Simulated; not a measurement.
# KAuSe2O8, relaxation

input.yaml:

```yaml
crystal:
  lattice:
    - [0.0, 5.120353, 0.0]
    - [5.283759, -2.560176, 0.0]
    - [3.225968, 0.0, -6.484451]
  atoms:
    - { symbol: K, position: [0.5, 0.0, 0.5] }
    - { symbol: O, position: [0.6757, 0.3514, 0.074] }
    - { symbol: O, position: [0.3243, 0.6486, 0.926] }
    - { symbol: Au, position: [0.0, 0.0, 0.0] }
    - { symbol: O, position: [0.3695, 0.2332, 0.7903] }
    - { symbol: O, position: [0.1363, 0.7668, 0.2097] }
    - { symbol: O, position: [0.6305, 0.7668, 0.2097] }
    - { symbol: O, position: [0.8637, 0.2332, 0.7903] }
    - { symbol: Se, position: [0.6995, 0.399, 0.8421] }
    - { symbol: Se, position: [0.3005, 0.601, 0.1579] }
    - { symbol: O, position: [0.8538, 0.7076, 0.67] }
    - { symbol: O, position: [0.1462, 0.2924, 0.33] }
  symmetry: { tolerance: 0.0003 }
kpoints:
  mp_grid: { grid: [4, 4, 3], shift: [0, 0, 0] }
magnetization:
  spin_polarized: false
scf:
  occupations: { method: fermi_dirac, width: 0.1092 }
  lower_state_search: "off"
hamiltonian:
  pseudopotentials: { kind: paw }
  xc: pbesol
basis:
  ecutwfc: 420
  fft_grid_basis: typed
relax:
  max_steps: 60
  f_tol: 0.03
output:
  forces: true
  stress: true
  eigenvalues: true
  populations: true
  elf: true
  write_potential: true
  volumetric_format: npy
  dos:
    e_range: [-12, 8]
    de: 0.05
    projected: { site_lists: { Au: [Au], K: [K], O: [O], Se: [Se] } }
  bader: false
checkpoint:
  read: saved_state
```

Launch command:

```bash
dft run input.yaml --threads 2 --pin off --max-ram 3584MiB --backend cpu --events-out ev --progress --plain --runs-dir out
```

Origin of the cell: a known structure type with other elements, at an estimated volume, so it need not be a known compound.

The saved state is a converged single point of the same cell.

Steps:

```
step  ΔF (meV/atom)  max force component (eV/Å)  SCF iterations  step was
   1            0.0                       2.688               6  accepted
   2          -30.6                       1.139               6  accepted
   3          -38.5                       0.276               6  accepted
   4          -39.3                       0.129               7  accepted
   5          -39.7                       0.039               7  accepted
   6          -39.7                       0.017               5  accepted
```

Step 1, with forces in eV/Å:

```xyz
12
Lattice="0.000 5.120 0.000 5.284 -2.560 0.000 3.226 0.000 -6.484" Properties=species:S:1:pos:R:3:forces:R:3 pbc="T T T" step=1
K     1.613    2.560   -3.242    0.000    0.000    0.000
O     2.095    2.560   -0.480    0.448    0.000   -1.848
O     6.414    0.000   -6.005   -0.448    0.000    1.848
Au    0.000    0.000    0.000    0.000    0.000    0.000
O     3.782    1.295   -5.125   -0.851   -0.972    0.619
O     4.728   -1.265   -1.360    0.851   -0.972   -0.619
O     4.728    1.265   -1.360    0.851    0.972   -0.619
O     3.782    3.825   -5.125   -0.851    0.972    0.619
Se    4.825    2.560   -5.461   -0.862    0.000   -1.412
Se    3.685    0.000   -1.024    0.862    0.000    1.412
O     5.900    2.560   -4.345    2.464    0.000    2.688
O     2.610    0.000   -2.140   -2.464    0.000   -2.688
```

Step 2, with forces in eV/Å:

```xyz
12
Lattice="0.000 5.120 0.000 5.284 -2.560 0.000 3.226 0.000 -6.484" Properties=species:S:1:pos:R:3:forces:R:3 pbc="T T T" step=2
K     1.613    2.560   -3.242    0.000    0.000    0.000
O     2.120    2.560   -0.497    0.123    0.000   -0.822
O     6.390    0.000   -5.987   -0.123    0.000    0.822
Au    0.000    0.000    0.000    0.000    0.000    0.000
O     3.810    1.282   -5.100   -0.476   -0.529    0.291
O     4.700   -1.278   -1.384    0.476   -0.529   -0.291
O     4.700    1.278   -1.384    0.476    0.529   -0.291
O     3.810    3.838   -5.100   -0.476    0.529    0.291
Se    4.869    2.560   -5.450   -0.262    0.000   -0.727
Se    3.641    0.000   -1.035    0.262    0.000    0.727
O     5.977    2.560   -4.317    1.016    0.000    1.139
O     2.533    0.000   -2.168   -1.016    0.000   -1.139
```

Step 3, with forces in eV/Å:

```xyz
12
Lattice="0.000 5.120 0.000 5.284 -2.560 0.000 3.226 0.000 -6.484" Properties=species:S:1:pos:R:3:forces:R:3 pbc="T T T" step=3
K     1.613    2.560   -3.242    0.000    0.000    0.000
O     2.032    2.560   -0.555    0.031    0.000    0.228
O     6.478    0.000   -5.930   -0.031    0.000   -0.228
Au    0.000    0.000    0.000    0.000    0.000    0.000
O     3.790    1.267   -5.069   -0.034   -0.066    0.000
O     4.720   -1.293   -1.415    0.034   -0.066    0.000
O     4.720    1.293   -1.415    0.034    0.066    0.000
O     3.790    3.853   -5.069   -0.034    0.066    0.000
Se    4.851    2.560   -5.467    0.276    0.000   -0.059
Se    3.659    0.000   -1.018   -0.276    0.000    0.059
O     6.023    2.560   -4.352   -0.049    0.000    0.020
O     2.487    0.000   -2.133    0.049    0.000   -0.020
```

Step 4, with forces in eV/Å:

```xyz
12
Lattice="0.000 5.120 0.000 5.284 -2.560 0.000 3.226 0.000 -6.484" Properties=species:S:1:pos:R:3:forces:R:3 pbc="T T T" step=4
K     1.613    2.560   -3.242    0.000    0.000    0.000
O     2.105    2.560   -0.497   -0.065    0.000    0.059
O     6.405    0.000   -5.987    0.065    0.000   -0.059
Au    0.000    0.000    0.000    0.000    0.000    0.000
O     3.789    1.265   -5.064    0.001    0.021   -0.010
O     4.721   -1.295   -1.420   -0.001    0.021    0.010
O     4.721    1.295   -1.420   -0.001   -0.021    0.010
O     3.789    3.855   -5.064    0.001   -0.021   -0.010
Se    4.869    2.560   -5.425    0.048    0.000   -0.129
Se    3.641    0.000   -1.059   -0.048    0.000    0.129
O     5.999    2.560   -4.266   -0.100    0.000   -0.091
O     2.510    0.000   -2.218    0.100    0.000    0.091
```

Step 5, with forces in eV/Å:

```xyz
12
Lattice="0.000 5.120 0.000 5.284 -2.560 0.000 3.226 0.000 -6.484" Properties=species:S:1:pos:R:3:forces:R:3 pbc="T T T" step=5
K     1.613    2.560   -3.242    0.000    0.000    0.000
O     2.084    2.560   -0.518   -0.009    0.000    0.013
O     6.425    0.000   -5.967    0.009    0.000   -0.013
Au    0.000    0.000    0.000    0.000    0.000    0.000
O     3.790    1.267   -5.069   -0.010   -0.004    0.004
O     4.720   -1.293   -1.415    0.010   -0.004   -0.004
O     4.720    1.293   -1.415    0.010    0.004   -0.004
O     3.790    3.853   -5.069   -0.010    0.004    0.004
Se    4.865    2.560   -5.443    0.039    0.000   -0.028
Se    3.645    0.000   -1.041   -0.039    0.000    0.028
O     6.006    2.560   -4.298   -0.022    0.000   -0.004
O     2.504    0.000   -2.187    0.022    0.000    0.004
```

Step 6, with forces in eV/Å:

```xyz
12
Lattice="0.000 5.120 0.000 5.284 -2.560 0.000 3.226 0.000 -6.484" Properties=species:S:1:pos:R:3:forces:R:3 pbc="T T T" step=6
K     1.613    2.560   -3.242    0.000    0.000    0.000
O     2.084    2.560   -0.518   -0.003    0.000    0.000
O     6.426    0.000   -5.967    0.003    0.000    0.000
Au    0.000    0.000    0.000    0.000    0.000    0.000
O     3.789    1.267   -5.070   -0.005   -0.002    0.003
O     4.721   -1.293   -1.415    0.005   -0.002   -0.003
O     4.721    1.293   -1.415    0.005    0.002   -0.003
O     3.789    3.853   -5.070   -0.005    0.002    0.003
Se    4.864    2.560   -5.444    0.017    0.000   -0.011
Se    3.645    0.000   -1.041   -0.017    0.000    0.011
O     6.004    2.560   -4.297   -0.007    0.000    0.003
O     2.506    0.000   -2.187    0.007    0.000   -0.003
```

| Quantity | Value |
| --- | --- |
| Free energy lowered by | 39.7 meV/atom |
| Final pressure | 1.70 GPa |
| Relaxation steps listed | 6 |
| Gap on the mesh | 1.66 eV |

Caveats: no spin-orbit coupling, though heavy elements are present; the SCF threshold is looser than advised for a stress; the relaxation held the start's symmetry, so the end may be a saddle point.

Time: 21 s on 2 threads of Intel(R) Xeon(R) 6975P-C (Granite Rapids), with other jobs on the host, peak memory 0.66 GiB, from a saved density.
